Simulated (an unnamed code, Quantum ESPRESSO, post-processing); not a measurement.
# Gate doping of honeycomb GaN, 1 layer, part 5 of 8

Wanted: induced charge and band edges of honeycomb GaN, 1 layer beside a charged plate.

Quantum ESPRESSO 7.5; plane-wave DFT, PBE, GBRV ultrasoft pseudopotentials; geometry by the unnamed code with PAW datasets.

So far. Step 7 (SCF with pw.x: charge -0.0357 e against a gate): The run needed 11 iterations to bring the estimated error under 1e-07 Ry. Step 8 (Density by pp.x): The density integrates to 24.036 electrons, as the 24.04 of the input ask.

**11. Self-consistent run: charge 0.0357 e against a gate**

The input, g2.in:

```
&control
  prefix = 'g2'
  outdir = './out'
  pseudo_dir = './pseudo'
  calculation = 'scf'
  tprnfor = .true.
  tefield = .true.
  dipfield = .true.
  gate = .true.
/
&system
  ibrav = 0
  nat = 2
  ntyp = 2
  ecutwfc = 40
  ecutrho = 200
  occupations = 'smearing'
  smearing = 'fd'
  degauss = 0.004
  edir = 3
  emaxpos = 0.251636
  eopreg = 0.01
  eamp = 0.0
  zgate = 0.263636
  block = .true.
  block_1 = 0.172727
  block_2 = 0.354545
  block_height = 2.0
  tot_charge = 0.0357
  nbnd = 18
/
&electrons
  conv_thr = 1e-07
  mixing_beta = 0.4
  electron_maxstep = 120
  mixing_mode = 'local-TF'
  startingpot = 'file'
/
ATOMIC_SPECIES
  N   14.0070  n_pbe_v1.2.uspp.F.UPF
  Ga  69.7230  ga_pbe_v1.4.uspp.F.UPF
CELL_PARAMETERS angstrom
  3.21111132371931 -0.00000000000000 0.00000000000000
  -1.60555566185966 2.78090398072080 0.00000000000000
  0.00000000000000 0.00000000000000 22.00000000000000
ATOMIC_POSITIONS crystal
  N   0.666666666667 0.333333333333 0.499999994216
  Ga  0.333333333333 0.666666666667 0.500000005784
K_POINTS automatic
  12 12 1 0 0 0
```

Command:

```bash
$ cp -r out/g1.save out/g2.save
$ OMP_NUM_THREADS=1 mpirun -n 2 pw.x -nk 2 -in g2.in > g2.out
```

What it wrote:

```text
[banner, memory and clock lines left out]
Program PWSCF v.7.5 starts
[...]
Message from routine setup:
[...]
number of electrons       =        23.96
     number of Kohn-Sham states=           18
     kinetic-energy cutoff     =      40.0000  Ry
     charge density cutoff     =     200.0000  Ry
[...]
number of k points=    19  Fermi-Dirac smearing, width (Ry)=  0.0040
[...]
Dense  grid:    63457 G-vectors     FFT dimensions: (  27,  27, 192)
[...]
The initial density is read from file :
[...]
negative rho (up, down):  4.830E-04 0.000E+00
[...]
Starting wfcs are   16 randomized atomic wfcs +    2 random wfcs
[...]
negative rho (up, down):  3.779E-04 0.000E+00
[...]
estimated scf accuracy    <       0.02769365 Ry
[...]
negative rho (up, down):  1.274E-03 0.000E+00
[...]
estimated scf accuracy    <       0.01496845 Ry
[...]
negative rho (up, down):  1.290E-03 0.000E+00
[...]
estimated scf accuracy    <       0.00197102 Ry
[...]
negative rho (up, down):  8.900E-04 0.000E+00
[...]
estimated scf accuracy    <       0.00054418 Ry
[...]
negative rho (up, down):  4.637E-04 0.000E+00
[...]
estimated scf accuracy    <       0.00033828 Ry
[...]
negative rho (up, down):  9.533E-05 0.000E+00
[...]
estimated scf accuracy    <       0.00024485 Ry
[...]
negative rho (up, down):  6.491E-04 0.000E+00
[...]
estimated scf accuracy    <       0.00021987 Ry
[...]
negative rho (up, down):  1.179E-03 0.000E+00
[...]
estimated scf accuracy    <       0.00029335 Ry
[...]
negative rho (up, down):  7.134E-04 0.000E+00
[...]
estimated scf accuracy    <       0.00002998 Ry
[...]
negative rho (up, down):  5.226E-04 0.000E+00
[...]
estimated scf accuracy    <       0.00001256 Ry
[...]
negative rho (up, down):  5.538E-04 0.000E+00
[...]
estimated scf accuracy    <       0.00000555 Ry
[...]
negative rho (up, down):  5.364E-04 0.000E+00
[...]
estimated scf accuracy    <       0.00000077 Ry
[...]
negative rho (up, down):  5.218E-04 0.000E+00
[...]
Total length         41.1582 bohr
[...]
estimated scf accuracy    <       0.00000045 Ry
[...]
negative rho (up, down):  5.255E-04 0.000E+00
[...]
Computed dipole along edir(3) :
[...]
Dipole                0.2626 Ry au,          0.6674 Debye
        Dipole field          0.0025 Ry au,
        Potential amp.       -0.2049 Ry
        Total length         41.1582 bohr
[...]
the Fermi energy is    -3.7110 ev
!    total energy              =    -433.13753054 Ry
     estimated scf accuracy    <       0.00000001 Ry
     smearing contrib. (-TS)   =      -0.00038056 Ry
     internal energy E=F+TS    =    -433.13714997 Ry
[...]
one-electron contribution =   -1702.52318955 Ry
     hartree contribution      =     850.71108280 Ry
     xc contribution           =     -53.93551081 Ry
     ewald contribution        =     470.07272560 Ry
     electric field correction =       0.00065350 Ry
     gate field correction     =       2.53708850 Ry
     convergence has been achieved in  14 iterations
     negative rho (up, down):  5.255E-04 0.000E+00
[...]
Total force =     0.005774     Total SCF correction =     0.000122
[...]
```

This step gave:

| Property | Result |
| --- | --- |
| Fermi energy | -3.711 eV |

**12. Valence density**

The input, g2.rho.in:

```
&inputpp
  prefix = 'g2'
  outdir = './out'
  filplot = 'g2.rho.dat'
  plot_num = 0
/
```

Command:

```bash
$ OMP_NUM_THREADS=1 mpirun -n 2 pp.x -in g2.rho.in > g2.rho.out
```

Numbers from this step:

```
electrons by integration : 23.96 e
```

**13. Potential by pp.x**

plot_num = 11 writes the bare and Hartree potential. It leaves out exchange and correlation, which fade slowly, so it flattens close to the surface.

The input, g2.pot.in:

```
&inputpp
  prefix = 'g2'
  outdir = './out'
  filplot = 'g2.pot.dat'
  plot_num = 11
/
```

Command:

```bash
$ OMP_NUM_THREADS=1 mpirun -n 2 pp.x -in g2.pot.in > g2.pot.out
```

**14. Band structure: charge 0.0357 e against a gate**

The input, g2.bands.in:

```
&control
  prefix = 'g2.bands'
  outdir = './out'
  pseudo_dir = './pseudo'
  calculation = 'bands'
  tefield = .true.
  dipfield = .true.
  gate = .true.
/
&system
  ibrav = 0
  nat = 2
  ntyp = 2
  ecutwfc = 40
  ecutrho = 200
  occupations = 'smearing'
  smearing = 'fd'
  degauss = 0.004
  edir = 3
  emaxpos = 0.251636
  eopreg = 0.01
  eamp = 0.0
  zgate = 0.263636
  block = .true.
  block_1 = 0.172727
  block_2 = 0.354545
  block_height = 2.0
  tot_charge = 0.0357
  nbnd = 18
/
&electrons
  conv_thr = 1e-07
  mixing_beta = 0.4
  electron_maxstep = 120
  mixing_mode = 'local-TF'
/
ATOMIC_SPECIES
  N   14.0070  n_pbe_v1.2.uspp.F.UPF
  Ga  69.7230  ga_pbe_v1.4.uspp.F.UPF
CELL_PARAMETERS angstrom
  3.21111132371931 -0.00000000000000 0.00000000000000
  -1.60555566185966 2.78090398072080 0.00000000000000
  0.00000000000000 0.00000000000000 22.00000000000000
ATOMIC_POSITIONS crystal
  N   0.666666666667 0.333333333333 0.499999994216
  Ga  0.333333333333 0.666666666667 0.500000005784
K_POINTS crystal_b
4
  0.0000000000 0.0000000000 0.0000000000 14
  0.5000000000 0.0000000000 0.0000000000 14
  0.3333333333 0.3333333333 0.0000000000 14
  0.0000000000 0.0000000000 0.0000000000 1
```

Command:

```bash
$ cp -r out/g2.save out/g2.bands.save
$ cp out/g2.xml out/g2.bands.xml
$ OMP_NUM_THREADS=1 mpirun -n 2 pw.x -nk 2 -in g2.bands.in > g2.bands.out
```

What it wrote:

```text
[banner, memory and clock lines left out]
Program PWSCF v.7.5 starts
[citation notice left out]

[...]
Message from routine setup:
[...]
bravais-lattice index     =            0
     lattice parameter (alat)  =       6.0681  a.u.
     unit-cell volume          =    1325.7470 (a.u.)^3
     number of atoms/cell      =            2
     number of atomic types    =            2
     number of electrons       =        23.96
     number of Kohn-Sham states=           18
     kinetic-energy cutoff     =      40.0000  Ry
     charge density cutoff     =     200.0000  Ry
     Exchange-correlation=  SLA  PW   PBX  PBC
                           (   1   4   3   4   0   0   0)

[...]
PseudoPot. # 1 for N  read from file:
     ./pseudo/n_pbe_v1.2.uspp.F.UPF
     Pseudo is Ultrasoft + core correction, Zval =  5.0
     Generated by new atomic code, or converted to UPF format
     Using radial grid of  729 points,  4 beta functions with:
                l(1) =   0
                l(2) =   0
                l(3) =   1
                l(4) =   1
     Q(r) pseudized with  8 coefficients,  rinner =    0.900   0.900   0.900

     PseudoPot. # 2 for Ga read from file:
     ./pseudo/ga_pbe_v1.4.uspp.F.UPF
     Pseudo is Ultrasoft + core correction, Zval = 19.0
     Generated by new atomic code, or converted to UPF format
     Using radial grid of  871 points,  6 beta functions with:
                l(1) =   0
                l(2) =   0
                l(3) =   1
                l(4) =   1
                l(5) =   2
                l(6) =   2
     Q(r) pseudized with  8 coefficients,  rinner =    1.250   1.250   1.250
                                                       1.250   1.250

     atomic species   valence    mass     pseudopotential
     N                 5.00    14.00700     N ( 1.00)
     Ga               19.00    69.72300     Ga( 1.00)

      6 Sym. Ops. (no inversion) found

                                    s                        frac. trans.

      isym =  1     identity

 cryst.   s( 1) = (     1          0          0      )
                  (     0          1          0      )
                  (     0          0          1      )

 cart.    s( 1) = (  1.0000000 -0.0000000  0.0000000 )
                  (  0.0000000  1.0000000  0.0000000 )
                  (  0.0000000  0.0000000  1.0000000 )

      isym =  2     120 deg rotation - cryst. axis [0,0,1]

 cryst.   s( 2) = (     0          1          0      )
                  (    -1         -1          0      )
                  (     0          0          1      )

 cart.    s( 2) = ( -0.5000000 -0.8660254  0.0000000 )
                  (  0.8660254 -0.5000000  0.0000000 )
                  (  0.0000000  0.0000000  1.0000000 )

      isym =  3     120 deg rotation - cryst. axis [0,0,-1]

 cryst.   s( 3) = (    -1         -1          0      )
                  (     1          0          0      )
                  (     0          0          1      )

 cart.    s( 3) = ( -0.5000000  0.8660254  0.0000000 )
                  ( -0.8660254 -0.5000000  0.0000000 )
                  (  0.0000000  0.0000000  1.0000000 )

      isym =  4     inv. 180 deg rotation - cart. axis [1,0,0]

 cryst.   s( 4) = (    -1          0          0      )
                  (     1          1          0      )
                  (     0          0          1      )

 cart.    s( 4) = ( -1.0000000 -0.0000000  0.0000000 )
                  (  0.0000000  1.0000000  0.0000000 )
                  (  0.0000000  0.0000000  1.0000000 )

      isym =  5     inv. 180 deg rotation - cryst. axis [0,1,0]

 cryst.   s( 5) = (     1          1          0      )
                  (     0         -1          0      )
                  (     0          0          1      )

 cart.    s( 5) = (  0.5000000  0.8660254  0.0000000 )
                  (  0.8660254 -0.5000000  0.0000000 )
                  (  0.0000000  0.0000000  1.0000000 )

      isym =  6     inv. 180 deg rotation - cryst. axis [1,1,0]

 cryst.   s( 6) = (     0         -1          0      )
                  (    -1          0          0      )
                  (     0          0          1      )

 cart.    s( 6) = (  0.5000000 -0.8660254  0.0000000 )
                  ( -0.8660254 -0.5000000  0.0000000 )
                  (  0.0000000  0.0000000  1.0000000 )

[...]
number of k points=    43  Fermi-Dirac smearing, width (Ry)=  0.0040
[...]
Dense  grid:    63457 G-vectors     FFT dimensions: (  27,  27, 192)

     Smooth grid:    45287 G-vectors     FFT dimensions: (  25,  25, 180)

     Adding charged plate to compensate the charge of the system - add_gatefield
     see PRB 89, 245406 (2014), works only for 2D systems perpendicular to z
                                i.e. 3rd lattice vector is (0,0,c)

        prefactor of the potential in [Ha a.u.]:     0.007034
               position of the gate within cell:     0.26364
         ion-gate + gate-gate contribution to the total energy:     2.537088
                         gate-gate contribution:     0.001740

        Adding potential to prevent charge spilling into region of the gate
        Potential is linearly increased and decreased within the first/last eopreg of block_size
        block_size =  0.18182 in units of unit cell length
        block_height =  2.00000 in Ry

     The potential is recalculated from file :
     ./out/g2.bands.save/charge-density

     negative rho (up, down):  5.255E-04 0.000E+00

     Adding external electric field

     Computed dipole along edir(3) :
        Elec. dipole         -2.4227 Ry au,         -6.1579 Debye
        Ion. dipole          -2.4202 Ry au,         -6.1516 Debye
        Dipole                0.2626 Ry au,          0.6674 Debye
        Dipole field          0.0025 Ry au,

        Potential amp.       -0.2049 Ry
        Total length         41.1582 bohr

     Starting wfcs are   16 randomized atomic wfcs +    2 random wfcs

     Band Structure Calculation
     Davidson diagonalization with overlap

     Computing kpt #:     1  of    22 on this pool

     Computing kpt #:     2  of    22 on this pool

     Computing kpt #:     3  of    22 on this pool

     Computing kpt #:     4  of    22 on this pool

     Computing kpt #:     5  of    22 on this pool

     Computing kpt #:     6  of    22 on this pool

     Computing kpt #:     7  of    22 on this pool

     Computing kpt #:     8  of    22 on this pool

     Computing kpt #:     9  of    22 on this pool

     Computing kpt #:    10  of    22 on this pool

     Computing kpt #:    11  of    22 on this pool

     Computing kpt #:    12  of    22 on this pool

     Computing kpt #:    13  of    22 on this pool

     Computing kpt #:    14  of    22 on this pool

     Computing kpt #:    15  of    22 on this pool

     Computing kpt #:    16  of    22 on this pool

     Computing kpt #:    17  of    22 on this pool

     Computing kpt #:    18  of    22 on this pool

     Computing kpt #:    19  of    22 on this pool

     Computing kpt #:    20  of    22 on this pool

     Computing kpt #:    21  of    22 on this pool

     Computing kpt #:    22  of    22 on this pool

     ethr =  4.17E-10,  avg # of iterations = 63.4

     End of band structure calculation

          k = 0.0000 0.0000 0.0000 (  5555 PWs)   bands (ev):

   -96.5185 -96.3182 -96.3182 -18.9585 -17.0885 -17.0885 -16.7760 -16.7760
   -16.0935  -6.2431  -4.0289  -4.0289  -1.4136   1.1377   1.5937   2.3481
     3.1281   3.7815

          k = 0.0357 0.0206 0.0000 (  5625 PWs)   bands (ev):

   -96.5186 -96.3185 -96.3184 -18.9487 -17.0883 -17.0849 -16.7776 -16.7762
   -16.0875  -6.2230  -4.1592  -4.0557  -1.3118   1.1633   1.6175   2.3677
     3.1404   3.8094

[...]
```

This step gave:

```
valence top, on the run's zero       : -3.717 eV
conduction bottom, on the run's zero : -1.414 eV
gap by band count                    : 2.303 eV
```

Band numbers count within the set of bands kept for display. The electronic bands at the labelled points (eV, zero at the Fermi level; v1 is the highest filled band, c1 the lowest empty one):

```
  point     v3     v2     v1    c1    c2    c3    c4
      Γ  -2.53  -0.32  -0.32  2.30  4.85  5.30  6.06
halfway  -3.52  -1.63  -1.28  4.32  5.66  6.35  6.86
      M  -6.08  -2.10  -0.34  4.89  5.30  8.51  9.36
halfway  -5.87  -3.16  -0.19  5.04  6.49  8.70  9.57
      K  -5.56  -4.25  -0.01  5.18  7.47  9.02  9.64
halfway  -3.90  -1.94  -1.36  4.89  5.74  6.72  7.22
      Γ  -2.53  -0.32  -0.32  2.30  4.85  5.30  6.06
```

The electronic bands as a text plot (rows in eV, shown from -6.1 to 6.8 only):

```
    6.6 |+    +++++++              ++          ++   +++++++     +
    6.0 |+++++  +++             +++              ++     +++++++++
    5.5 |+++++++++++++++++++++++              +++++++++++++++++++
    5.0 |+++++       +++++++++++++++++++++++++      ++     ++++++
    4.4 |          ++                                 ++
    3.9 |       +++                                     +
    3.3 |     ++                                         ++++
    2.8 |  +++                                               +
    2.3 |++                                                   +++
    1.7 |
    1.2 |
    0.6 |
    0.1 |                           **********
   -0.4 |*****          ************          ***          ******
   -1.0 |  ** *****  ***                         ***    ***  *
   -1.5 |    *     ****                             ****   **
   -2.0 |     *****    *********                    **  *****
   -2.6 |*****  *               **               ***    *    ****
   -3.1 |        **               **           **     **
   -3.7 |          *                **      ***     **
   -4.2 |           *                 ******       *
   -4.7 |            **                          **
   -5.3 |              ***                    ***
   -5.8 |                 ********************
         Γ                   M           K                      Γ
```

An edge by band count lies at the Fermi level or within reach of the smearing, so that band is partly filled.

Along this path the valence top lies at K and the conduction bottom at Γ.

**15. Induced charge**

Planar mean against z:

```
z (Å)  planar mean (e/Å³)
    5             -7.1e-8
    6             -1.3e-6
    7             -2.2e-5
    8             -1.9e-4
    9             -9.7e-4
   10            -0.00290
   11             0.00117
   12             -1.1e-4
   13              4.4e-5
   14              7.1e-6
   15              7.3e-7
   16              5.2e-8
```

The running integral, electrons below z by z:

```
z (Å)  running integral, electrons below z (e/Å²)
    5                                     -2.9e-8
    6                                     -5.1e-7
    7                                     -9.0e-6
    8                                     -1.1e-4
    9                                     -6.3e-4
   10                                    -0.00274
   11                                    -0.00373
   12                                    -0.00406
   13                                    -0.00402
   14                                    -0.00400
   15                                    -0.00400
   16                                    -0.00400
   17                                    -0.00400
   18                                    -0.00400
   19                                    -0.00400
   20                                    -0.00400
   21                                    -0.00400
```

(Part 5 of 8 ends here.)

[Logs are printed without paths, hosts, clocks, repeated set-up lines and the standing remarks that a program may print on its own settings, such as how far it seeks lower states.]

[Hosts, paths, dates, database ids (printed as entryN), source tags and the programs' standing remarks are cut or masked in the printed files.]

[Maps of the electrostatic potential energy from the unnamed code leave out the sawtooth potential of an applied field or a dipole correction, so their vacuum need not be flat; planar profiles and work functions include it.]
